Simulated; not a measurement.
Computed with an electronic-structure code, DFT PBE, scalar-relativistic, plane waves, PAW. All cells share a 420 eV cutoff and Γ-centred k meshes spaced about 0.3 Å⁻¹ or finer (0.25 for metals, 2π included). No spin polarisation.

This relaxed Mg2BeS3 cell comes from a structure search over trial cells.

```
Mg Be S
1.0
     5.79846   -3.34551    0.00000
     5.79846    3.34551    0.00000
     0.00000    0.00000    6.13370
Mg Be S
4 2 6
Direct
  0.48885 0.83408 0.49836
  0.51115 0.16592 0.99836
  0.16592 0.51115 0.49836
  0.83408 0.48885 0.99836
  0.15598 0.84402 0.99547
  0.84402 0.15598 0.49547
  0.16611 0.53401 0.09682
  0.46599 0.83389 0.09682
  0.86910 0.13090 0.14618
  0.83389 0.46599 0.59682
  0.53401 0.16611 0.59682
  0.13090 0.86910 0.64618
```

Question: Is this structure dynamically stable?

Answer: As far as tested, yes. The phonons at Γ show no imaginary mode. After random moves of the atoms it relaxes back. Other q points weren't tested. The optical modes at Γ run from 101 to 522 cm⁻¹ without the long-range field that lifts LO modes in polar insulators. Mg has 4 S at 2.46–2.47 Å; around Be lie 4 S at 2.13–2.15 Å; S on a site of symmetry 1 is surrounded by 1 Be at 2.13 Å and 3 Mg at 2.46–2.47 Å; S on a site of symmetry m is surrounded by 2 Be at 2.13–2.15 Å and 2 Mg at 2.46 Å.

Wall-clock times, where recorded: PBE cell relaxation (12 atoms), 91 s on one thread; PBE phonon run, 5.6 min on 3 threads. They ran on Intel Xeon Platinum 8259CL (Skylake/Cascade Lake). This isn't a like-for-like benchmark. The hosts were shared, so the times are rough. The program was a development build.
